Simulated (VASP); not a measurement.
Write the native input for VASP 6.6.1 that does the following.

```yaml
Task: single point
Functional: PBE
Dispersion: D3(BJ)
Potentials_or_basis: VASP PAW PBE potentials, release 64 (Cu, O)
Cutoff: 520 eV
k_mesh: 12 × 12 × 1
Occupations: gaussian, width 0.1 eV
Spin: no spin polarisation
Dipole_correction: yes
Further_INCAR_settings: ALGO = Normal; EDIFF = 1e-06; NBANDS = 25
```

The structure of CuO lies in POSCAR:

```
CuO
1.0
    3.8797521053      0.0000000000      0.0000000000
    0.0000000000      3.8797521053      0.0000000000
    0.0000000000      0.0000000000     30.0000000000
Cu O
2 2
Direct
    0.0000000000      0.0000000000      0.5000000000
    0.5000000000      0.5000000000      0.5000000000
    0.0000000000      0.5000000000      0.4998999228
    0.5000000000      0.0000000000      0.5001000772
```

The cell was built by a generator and needn't be a form met in nature.

These files were run (other wordings do the same):

INCAR

```
PREC = Accurate
ENCUT = 520
EDIFF = 1E-6
ISMEAR = 0
SIGMA = 0.1
LREAL = False
LASPH = True
NELM = 80
ALGO = Normal
ISIF = 2
LWAVE = False
LCHARG = True
LDIPOL = True
IDIPOL = 3
DIPOL = 0.5 0.5 0.500
GGA = PE
IVDW = 12
LELF = True
LVHAR = True
LVACPOTAV = True
NBANDS = 25
```

KPOINTS

```
Automatic mesh
0
Gamma
  12 12 1
```

Potentials or basis: VASP PAW PBE potentials, release 64 (Cu, O).

The run is started by

```bash
$ cat potpaw_PBE.64/Cu/POTCAR potpaw_PBE.64/O/POTCAR > POTCAR
$ mpirun -np 1 vasp_std > vasp.out
```

Results of the run:

| Property | Result |
| --- | --- |
| Band gap on the k mesh | none (metal or under the smearing width) |
| Dispersion energy per atom | -0.107 eV |
| Work function of the upper face | 5.29 eV |
| Work function of the lower face | 5.29 eV |

Caveat: the run has no spin polarisation; semilocal functionals often make such compounds metallic where correlation or magnetic order opens a gap, which also shifts bond lengths.

Wall time 4.9 min on 1 thread of AMD EPYC 9R45 (Zen 5) (shared host), peak memory 0.62 GiB.
